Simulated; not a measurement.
# EuCl2, fluorite type: one geometry, two states

Aim: solve EuCl2, fluorite type (a known structure type filled with other elements, at an estimated volume) from each of its saved states, at one geometry and mesh, and see which is lowest and how they differ.

Computed, not measured: unnamed code, DFT, r2SCAN, plane waves, PAW.

## Step 1: The cell

The structure is cubic, space group Fm-3m (No. 225). Conventional cell: a = 6.767 Å, b = 6.767 Å, c = 6.767 Å, α = 90.00°, β = 90.00°, γ = 90.00°. Eu (site symmetry m-3m) has 8 Cl at 2.93 Å as nearest neighbours. Cl (site symmetry -43m) has 4 Eu at 2.93 Å as nearest neighbours.

The coordinates stand in the input below.

The states: A, Eu1 up, Eu2 up (collinear spin); B, Eu1 up, Eu2 down (collinear spin). Each run reads its own saved solution as saved_state.

## Step 2: State A: the run

input.yaml

```yaml
crystal:
  lattice:
    - [3.38358583, 3.38358583, 0.0]
    - [-3.38358583, 3.38358583, 0.0]
    - [0.0, 0.0, 6.76717166]
  atoms:
    - { symbol: Eu, position: [0.0, 0.0, 0.0], spin: 7.0 }
    - { symbol: Eu, position: [0.5, 0.5, 0.5], spin: 7.0 }
    - { symbol: Cl, position: [0.5, 0.0, 0.25] }
    - { symbol: Cl, position: [0.0, 0.5, 0.75] }
    - { symbol: Cl, position: [0.5, 0.0, 0.75] }
    - { symbol: Cl, position: [0.0, 0.5, 0.25] }
kpoints:
  mp_grid: { grid: [5, 5, 4], shift: [0, 0, 0] }
  band_path:
    path:
      - [0.0, 0.0, 0.0]
      - [0.5, 0.5, 0.0]
      - [0.625, 0.375, 0.25]
      - [0.75, 0.0, 0.0]
      - [0.0, 0.0, 0.0]
      - [0.5, 0.0, 0.5]
      - [0.75, 0.25, 0.0]
      - [0.5, 0.5, 0.0]
    npoints: 8
magnetization:
  spin_polarized: true
scf:
  occupations: { method: fermi_dirac, width: 0.0266 }
  lower_state_search: "off"
  max_iter: 200
hamiltonian:
  pseudopotentials: { kind: paw }
  xc: r2scan
basis:
  ecutwfc: 500
  fft_grid_basis: typed
output:
  forces: true
  stress: true
  eigenvalues: true
  bader: true
  populations: true
  elf: true
  write_potential: true
  volumetric_format: npy
  dos:
    e_range: [-12, 8]
    de: 0.05
    projected: { site_lists: { Cl: [Cl], Eu: [Eu] } }
checkpoint:
  read: saved_state
```

## Step 4: Run from state B

input.yaml: that of step 2 with these lines changed.

```diff
@@ -7,3 +7,3 @@
     - { symbol: Eu, position: [0.0, 0.0, 0.0], spin: 7.0 }
-    - { symbol: Eu, position: [0.5, 0.5, 0.5], spin: 7.0 }
+    - { symbol: Eu, position: [0.5, 0.5, 0.5], spin: -7.0 }
     - { symbol: Cl, position: [0.5, 0.0, 0.25] }
@@ -14,13 +14,2 @@
   mp_grid: { grid: [5, 5, 4], shift: [0, 0, 0] }
-  band_path:
-    path:
-      - [0.0, 0.0, 0.0]
-      - [0.5, 0.5, 0.0]
-      - [0.625, 0.375, 0.25]
-      - [0.75, 0.0, 0.0]
-      - [0.0, 0.0, 0.0]
-      - [0.5, 0.0, 0.5]
-      - [0.75, 0.25, 0.0]
-      - [0.5, 0.5, 0.0]
-    npoints: 8
 magnetization:
```

(Steps that only read results are left out.)

**Question.** What will these runs give? Wanted: for each run, free energy; largest site moment; size of the net moment; gap; pressure; largest force.

As calculated:

```csv
state,free energy (meV/atom),largest site moment (μB),size of the net moment (μB/cell),gap (eV),pressure (GPa),largest force (eV/Å),SCF cycles
A,0.0,6.88,14.00,1.19,3.6,0.00,10
B,0.9,6.88,0.00,1.36,3.6,0.00,7
```

**Reading.** States A and B are level within 1 meV per atom.

Caveats: an open f shell without a U or exact exchange, whose levels then sit too near the Fermi level.

The gaps are Kohn-Sham values of a semilocal functional, not quasiparticle or optical gaps. Such gaps usually fall short of the measured ones.

Timing: of two timed runs behind this (inputs of 6 atoms), the shorter needed 80 s of wall time and the longer 1.9 min, on one thread (processor not recorded). The program was a development build.
